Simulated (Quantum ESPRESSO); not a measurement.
## LiCl (Fm-3m): zone-centre phonons

Aim: the zone-centre modes of LiCl (Fm-3m).

Method: DFT LDA, scalar-relativistic, plane waves, PseudoDojo norm-conserving pseudopotentials, in Quantum ESPRESSO 7.5.

The database entry behind the starting cell differs from later determinations by our own check (0.1 to 0.3 % short, probably kX units), so it need not match the best structure at ambient conditions.

**1. Starting point**

Symmetry: Fm-3m, No. 225, cubic system. Conventional cell: a = 5.130 Å, b = 5.130 Å, c = 5.130 Å, α = 90.00°, β = 90.00°, γ = 90.00°. Li has 6 Cl at 2.56 Å nearest. Cl has 6 Li at 2.56 Å nearest. Farther neighbours and most contacts between anions are not listed.

Structure file:

```cif
data_structure
_symmetry_space_group_name_H-M 'P 1'
_symmetry_Int_Tables_number 1
_cell_length_a 3.6271
_cell_length_b 3.6271
_cell_length_c 3.6271
_cell_angle_alpha 60.000
_cell_angle_beta 60.000
_cell_angle_gamma 60.000
_cell_volume 33.74
loop_
_atom_site_label
_atom_site_type_symbol
_atom_site_fract_x
_atom_site_fract_y
_atom_site_fract_z
_atom_site_occupancy
Li1 Li 0.00000 0.00000 0.00000 1
Cl2 Cl 0.50000 0.50000 0.50000 1
```

**2. A probe with smearing**

A cheap run with smearing and empty bands tells whether the crystal has a gap, which decides between fixed occupations and smearing later on.

Contents of probe.in:

```
 &control
    calculation='scf',
    prefix='x',
    outdir='./tmp',
    pseudo_dir='./pseudo',
    tprnfor=.true.,
    tstress=.true.,
    verbosity='high',
 /
 &system
    ibrav=0,
    nat=2,
    ntyp=2,
    ecutwfc=81.0,
    occupations='smearing',
    smearing='gaussian',
    degauss=0.01,
 /
 &electrons
    conv_thr=1.0d-07,
    mixing_beta=0.7,
    electron_maxstep=100,
 /
ATOMIC_SPECIES
 Li      6.9400  Li.upf
 Cl     35.4500  Cl.upf
CELL_PARAMETERS angstrom
    -2.564770000    0.000000000    2.564770000
     0.000000000    2.564770000    2.564770000
    -2.564770000    2.564770000    0.000000000
ATOMIC_POSITIONS crystal
 Li     0.000000000   0.000000000   0.000000000
 Cl     0.500000000   0.500000000   0.500000000
K_POINTS automatic
 6 6 6 0 0 0
```

Command:

```console
OMP_NUM_THREADS=1 mpirun -n 4 pw.x -nk 4 -in probe.in > probe.out
```

What it wrote:

```text
[banners, grids, parts of the stress and lines that vanish by symmetry left out]
Program PWSCF v.7.5
     Message from routine setup:
     using ibrav=0 with symmetry is DISCOURAGED, use correct ibrav instead
[...]
kinetic-energy cutoff     =      81.0000  Ry
     charge density cutoff     =     324.0000  Ry
     scf convergence threshold =      1.0E-07
[...]
Exchange-correlation= SLA  PW   NOGX NOGC
                           (   1   4   0   0   0   0   0)
[...]
48 Sym. Ops., with inversion, found
[...]
(     0          1          0      )
                  (     0          0          1      )
[...]
(  0.0000000  1.0000000  0.0000000 )
                  ( -0.0000000 -0.0000000  1.0000000 )
[...]
(     1          0         -1      )
                  (     0          0         -1      )
[...]
( -0.0000000 -1.0000000 -0.0000000 )
[...]
(     0          1         -1      )
                  (     0          1          0      )
[...]
( -1.0000000  0.0000000  0.0000000 )
                  (  0.0000000  1.0000000 -0.0000000 )
[...]
number of k points=    16  Gaussian smearing, width (Ry)=  0.0100
[...]
End of self-consistent calculation
[...]
the Fermi energy is     5.5086 ev
!    total energy              =     -47.30669293 Ry
[...]
convergence has been achieved in   5 iterations
[...]
atom    1 type  1   force =     0.00000000    0.00000000   -0.00000000
     atom    2 type  2   force =    -0.00000000   -0.00000000    0.00000000
[...]
Total force =     0.000000     Total SCF correction =     0.000000
[...]
total   stress  (Ry/bohr**3)                   (kbar)     P=      -32.76
[...]
XML data file, charge density, pseudopotentials, collected wavefunctions

   JOB DONE.
```

Elapsed: 2.1 s, on 4 MPI ranks of Arm Neoverse V1, shared host.

This step gave:

- volume per atom: 16.87 Å³
- pressure: -3.276 GPa
- gap on the k-mesh: 5.988 eV

A gap of 6.0 eV opens on this mesh, so the crystal is taken as an insulator; the start stands at -3.3 GPa.

**3. Relaxation**

The relaxation runs at a cutoff a fifth above that of the response, since stress converges more slowly with the basis than frequencies do. Forces and stress are brought to rest with tight thresholds.

Contents of relax.in:

```
 &control
    calculation='vc-relax',
    prefix='x',
    outdir='./tmp',
    pseudo_dir='./pseudo',
    tprnfor=.true.,
    tstress=.true.,
    forc_conv_thr=2.0d-05,
    etot_conv_thr=1.0d-07,
    nstep=40,
 /
 &system
    ibrav=0,
    nat=2,
    ntyp=2,
    ecutwfc=97,
    occupations='fixed',
    nbnd=7,
 /
 &electrons
    conv_thr=1.0d-11,
    mixing_beta=0.7,
    electron_maxstep=100,
 /
 &ions
 /
 &cell
    press_conv_thr=0.2,
 /
ATOMIC_SPECIES
 Li      6.9400  Li.upf
 Cl     35.4500  Cl.upf
CELL_PARAMETERS angstrom
    -2.564770000    0.000000000    2.564770000
     0.000000000    2.564770000    2.564770000
    -2.564770000    2.564770000    0.000000000
ATOMIC_POSITIONS crystal
 Li     0.000000000   0.000000000   0.000000000
 Cl     0.500000000   0.500000000   0.500000000
K_POINTS automatic
 8 8 8 0 0 0
```

Command:

```console
OMP_NUM_THREADS=1 mpirun -n 4 pw.x -nk 4 -in relax.in > relax.out
```

What it wrote:

```text
[banners, grids, parts of the stress and lines that vanish by symmetry left out]
[banner, memory and clock lines left out]
Program PWSCF v.7.5

[...]
kinetic-energy cutoff     =      97.0000  Ry
     charge density cutoff     =     388.0000  Ry
     scf convergence threshold =      1.0E-11
[...]
energy convergence thresh.=      1.0E-07
     force convergence thresh. =      2.0E-05
     press convergence thresh. =      2.0E-01
     Exchange-correlation= SLA  PW   NOGX NOGC
                           (   1   4   0   0   0   0   0)
[...]
48 Sym. Ops., with inversion, found
[...]
number of k points=    29
[...]
End of self-consistent calculation
[...]
highest occupied, lowest unoccupied level (ev):     1.4562    7.4449
!    total energy              =     -47.30671477 Ry
[...]
convergence has been achieved in   9 iterations
[...]
atom    1 type  1   force =     0.00000000   -0.00000000   -0.00000000
     atom    2 type  2   force =    -0.00000000    0.00000000    0.00000000
     Total force =     0.000000     Total SCF correction =     0.000000
[...]
total   stress  (Ry/bohr**3)                   (kbar)     P=      -32.40
[...]
number of bfgs steps    =   0
[...]
CELL_PARAMETERS (angstrom)
[...]
ATOMIC_POSITIONS (crystal)
Li              -0.0000000000       -0.0000000000       -0.0000000000
Cl               0.5000000000        0.5000000000        0.5000000000
[...]
New effective cutoffs (rho, wfc):  392.11   98.05
[...]
End of self-consistent calculation
[...]
highest occupied, lowest unoccupied level (ev):     1.6002    7.6853
!    total energy              =     -47.30748273 Ry
[...]
convergence has been achieved in   5 iterations
[...]
atom    1 type  1   force =     0.00000000    0.00000000   -0.00000000
     atom    2 type  2   force =    -0.00000000   -0.00000000    0.00000000
     Total force =     0.000000     Total SCF correction =     0.000000
[...]
total   stress  (Ry/bohr**3)                   (kbar)     P=      -27.92
[...]
number of bfgs steps    =   1
[...]
WARNING: bfgs curvature condition failed, Theta= 0.939
[...]
CELL_PARAMETERS (angstrom)
[...]
ATOMIC_POSITIONS (crystal)
Li              -0.0000000000       -0.0000000000        0.0000000000
Cl               0.5000000000        0.5000000000        0.5000000000
[...]
New effective cutoffs (rho, wfc):  398.70   99.70
[...]
End of self-consistent calculation
[...]
highest occupied, lowest unoccupied level (ev):     1.8236    8.0590
!    total energy              =     -47.30839619 Ry
[...]
convergence has been achieved in   7 iterations
[...]
atom    1 type  1   force =    -0.00000000   -0.00000000   -0.00000000
     atom    2 type  2   force =     0.00000000   -0.00000000    0.00000000
     Total force =     0.000000     Total SCF correction =     0.000000
[...]
total   stress  (Ry/bohr**3)                   (kbar)     P=      -20.46
[...]
number of bfgs steps    =   2
[...]
CELL_PARAMETERS (angstrom)
[...]
ATOMIC_POSITIONS (crystal)
[...]
New effective cutoffs (rho, wfc):  408.91  102.26
[...]
End of self-consistent calculation
[...]
total   stress  (Ry/bohr**3)                   (kbar)     P=       -7.34
[...]
number of bfgs steps    =   3
[...]
CELL_PARAMETERS (angstrom)
[...]
ATOMIC_POSITIONS (crystal)
[...]
New effective cutoffs (rho, wfc):  414.56  103.67
[...]
End of self-consistent calculation
[...]
highest occupied, lowest unoccupied level (ev):     2.3734    8.8684
!    total energy              =     -47.30927469 Ry
[...]
convergence has been achieved in   6 iterations
[...]
atom    1 type  1   force =     0.00000000    0.00000000   -0.00000000
     atom    2 type  2   force =    -0.00000000   -0.00000000    0.00000000
     Total force =     0.000000     Total SCF correction =     0.000000
[...]
total   stress  (Ry/bohr**3)                   (kbar)     P=        0.78
[...]
number of bfgs steps    =   4
[...]
CELL_PARAMETERS (angstrom)
[...]
ATOMIC_POSITIONS (crystal)
[...]
New effective cutoffs (rho, wfc):  414.02  103.53
[...]
End of self-consistent calculation
[...]
highest occupied, lowest unoccupied level (ev):     2.3543    8.8475
!    total energy              =     -47.30927573 Ry
[...]
convergence has been achieved in   5 iterations
[...]
atom    1 type  1   force =    -0.00000000   -0.00000000   -0.00000000
     atom    2 type  2   force =    -0.00000000   -0.00000000    0.00000000
     Total force =     0.000000     Total SCF correction =     0.000000
[...]
total   stress  (Ry/bohr**3)                   (kbar)     P=       -0.02
[...]
number of bfgs steps    =   5
[...]
small trust_radius: resetting bfgs history
[...]
CELL_PARAMETERS (angstrom)
[...]
ATOMIC_POSITIONS (crystal)
[...]
New effective cutoffs (rho, wfc):  414.03  103.53
[...]
End of self-consistent calculation
[...]
highest occupied, lowest unoccupied level (ev):     2.3544    8.8476
!    total energy              =     -47.30927573 Ry
[...]
convergence has been achieved in   3 iterations
[...]
atom    1 type  1   force =     0.00000000    0.00000000    0.00000000
     atom    2 type  2   force =     0.00000000    0.00000000    0.00000000
     Total force =     0.000000     Total SCF correction =     0.000000
[...]
total   stress  (Ry/bohr**3)                   (kbar)     P=       -0.02
[...]
bfgs converged in   7 scf cycles and   6 bfgs steps
[...]
End of BFGS Geometry Optimization
     Final enthalpy           =     -47.3092757303 Ry
     File ./tmp/x.bfgs deleted, as requested
[...]
CELL_PARAMETERS (angstrom)
[...]
ATOMIC_POSITIONS (crystal)
Li              -0.0000000000       -0.0000000000        0.0000000000
Cl               0.5000000000        0.5000000000        0.5000000000
[...]
Final scf calculation at the relaxed structure.
[...]
kinetic-energy cutoff     =      97.0000  Ry
     charge density cutoff     =     388.0000  Ry
     scf convergence threshold =      1.0E-13
[...]
press convergence thresh. =      2.0E-01
     Exchange-correlation= SLA  PW   NOGX NOGC
                           (   1   4   0   0   0   0   0)
[...]
48 Sym. Ops., with inversion, found
[...]
number of k points=    29
[...]
c_bands:  1 eigenvalues not converged
     c_bands:  1 eigenvalues not converged
     c_bands:  1 eigenvalues not converged
[...]
End of self-consistent calculation
[...]
highest occupied, lowest unoccupied level (ev):     2.3544    8.8476
!    total energy              =     -47.30927506 Ry
[...]
convergence has been achieved in  10 iterations
[...]
atom    1 type  1   force =    -0.00000000   -0.00000000    0.00000000
     atom    2 type  2   force =     0.00000000   -0.00000000    0.00000000
     Total force =     0.000000     Total SCF correction =     0.000000
[...]
total   stress  (Ry/bohr**3)                   (kbar)     P=       -0.03
[...]
XML data file, charge density, pseudopotentials, collected wavefunctions
```

It took 28 s on 4 MPI ranks; 1.9 min of CPU time.

The steps of the relaxation:

```tsv
step	energy less that of the first step (eV)	largest force (eV/Å)	pressure (GPa)	volume (Å³)
1	0.0000	0.0000	-3.24	33.74
2	-0.0104	0.0000	-2.79	33.19
3	-0.0229	0.0000	-2.05	32.37
4	-0.0335	0.0000	-0.73	31.16
5	-0.0348	0.0000	0.08	30.53
6	-0.0348	0.0000	0.00	30.59
7	-0.0348	0.0000	0.00	30.59
8	-0.0348	0.0000	0.00	30.59
```

```tsv
conventional cell, symmetrised	before	after	change
a (Å)	5.130	4.964	-3.2 %
b (Å)	5.130	4.964	-3.2 %
c (Å)	5.130	4.964	-3.2 %
volume (Å³/atom)	16.87	15.29	-9.4 %
```

Final coordinates:

```
CELL_PARAMETERS angstrom
-2.48221 0.00000 2.48221
0.00000 2.48221 2.48221
-2.48221 2.48221 0.00000
ATOMIC_POSITIONS crystal
Li 0.00000 0.00000 0.00000
Cl 0.50000 0.50000 0.50000
```

The last row of the table of steps is pw.x's closing run on a basis chosen anew for the final cell, so its energy can jump.

Numbers from this step:

| Quantity | Value |
| --- | --- |
| volume per atom | 15.29 Å³ |
| pressure | -0.003000 GPa |
| gap on the k-mesh | 6.493 eV |

The volume changes by -9.4 % from the cell with which this run began.

**4. Ground state**

Perturbation theory inherits every error of the wavefunctions, so the threshold is set near the limit of the arithmetic. With a gap, occupations are fixed, which also allows the response to an electric field.

Contents of scf.in:

```
 &control
    calculation='scf',
    prefix='x',
    outdir='./tmp',
    pseudo_dir='./pseudo',
    tprnfor=.true.,
    tstress=.true.,
 /
 &system
    ibrav=0,
    nat=2,
    ntyp=2,
    ecutwfc=81.0,
    occupations='fixed',
    nbnd=7,
 /
 &electrons
    conv_thr=1.0d-12,
    mixing_beta=0.7,
    electron_maxstep=100,
 /
ATOMIC_SPECIES
 Li      6.9400  Li.upf
 Cl     35.4500  Cl.upf
CELL_PARAMETERS angstrom
    -2.482205124    0.000000000    2.482205124
     0.000000000    2.482205124    2.482205124
    -2.482205124    2.482205124    0.000000000
ATOMIC_POSITIONS crystal
 Li     0.000000000   0.000000000   0.000000000
 Cl     0.500000000   0.500000000   0.500000000
K_POINTS automatic
 8 8 8 0 0 0
```

Command:

```console
OMP_NUM_THREADS=1 mpirun -n 4 pw.x -nk 4 -in scf.in > scf.out
```

What it wrote:

```text
[banners, grids, parts of the stress and lines that vanish by symmetry left out]
[banner, memory and clock lines left out]
Program PWSCF v.7.5

[...]
kinetic-energy cutoff     =      81.0000  Ry
     charge density cutoff     =     324.0000  Ry
     scf convergence threshold =      1.0E-12
[...]
Exchange-correlation= SLA  PW   NOGX NOGC
                           (   1   4   0   0   0   0   0)
[...]
48 Sym. Ops., with inversion, found
[...]
number of k points=    29
[...]
End of self-consistent calculation
[...]
highest occupied, lowest unoccupied level (ev):     2.3544    8.8476
!    total energy              =     -47.30926665 Ry
[...]
convergence has been achieved in   8 iterations
[...]
atom    1 type  1   force =     0.00000000    0.00000000    0.00000000
     atom    2 type  2   force =    -0.00000000    0.00000000   -0.00000000
     Total force =     0.000000     Total SCF correction =     0.000000
[...]
total   stress  (Ry/bohr**3)                   (kbar)     P=       -0.03
[...]
XML data file, charge density, pseudopotentials, collected wavefunctions
```

It took 3.6 s on 4 MPI ranks; 14 s of CPU time.

The cell stands at -0.0030 GPa, close enough for phonons.

[end of part 1 of 4]

[Host names and launcher messages were left out of these logs when they were recorded.]

[Logs are printed without paths, hosts, clocks, repeated set-up lines and the standing remarks that a program may print on its own settings, such as how far it seeks lower states.]

[Hosts, paths, dates, database ids (printed as entryN), source tags and the programs' standing remarks are cut or masked in the printed files.]
